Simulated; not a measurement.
What a trial cell of ZrBr relaxes into

Level of theory: DFT PBE, scalar-relativistic, plane waves, PAW. Cutoff 420 eV, Γ-centred k mesh, Gaussian smearing, no spin polarisation in the final step.

The start puts ZrBr on the FeB structure type (Pnma, No. 62), with Zr in place of Fe, Br in place of B, at a guessed volume.

```
Zr Br
1.0
     8.15282    0.00000    0.00000
     0.00000    4.37092    0.00000
     0.00000    0.00000    6.01335
Zr Br
4 4
Cartesian
  1.4675 1.0927 0.7517
  6.6853 3.2782 5.2617
  2.6089 3.2782 3.7583
  5.5439 1.0927 2.2550
  0.2935 1.0927 3.6681
  7.8593 3.2782 2.3452
  3.7829 3.2782 0.6615
  4.3699 1.0927 5.3519
```

Cell and atoms relax at zero pressure; the relaxation can't lower the symmetry of the start. After a coarse first stage the cell is made exact in the group found at 0.06 Å.

Formation energies are uncorrected and refer to the elements' standard structures at the same level.

Question: Which crystal results?

Answer: It ends in Pmmn (No. 59). Conventional cell: a = 3.761 Å, b = 4.432 Å, c = 7.396 Å. Around Zr lie 4 Br at 2.79–2.92 Å and 4 Zr at 2.91 Å; Br is coordinated by 4 Zr at 2.79–2.92 Å.

```cif
data_structure
_symmetry_space_group_name_H-M 'Pmmn:1'
_symmetry_Int_Tables_number 59
_cell_length_a 3.7610
_cell_length_b 4.4319
_cell_length_c 7.3961
_cell_angle_alpha 90.000
_cell_angle_beta 90.000
_cell_angle_gamma 90.000
_cell_volume 123.28
loop_
_atom_site_label
_atom_site_type_symbol
_atom_site_symmetry_multiplicity
_atom_site_Wyckoff_symbol
_atom_site_fract_x
_atom_site_fract_y
_atom_site_fract_z
_atom_site_occupancy
Zr1 Zr 2 a 0.00000 0.00000 0.48906 1
Br1 Br 2 b 0.00000 0.50000 0.23148 1
```

Question: What are its volume, energy, density and gap?

Answer: The volume per atom is 30.8 Å³. The density is 4.6 g/cm³, the energy over the elements is -0.58 eV/atom and the gap on the 12×10×6 mesh is 0 eV (a metal).

The final run used a 12×10×6 mesh on its 4-atom cell and 0.10 eV smearing. The k mesh leaves about 4 meV/atom of noise in metals. No dispersion correction is applied, so the spacing between layers, chains or molecules is poorly fixed, and with it the volume and density. A structure relaxed within its symmetry needn't be a true minimum. The steps took of the order of 10 core-minutes in all.

Hardware used for the timed run behind this: one thread of Arm Neoverse V2. The host was shared, and the program was a development build.
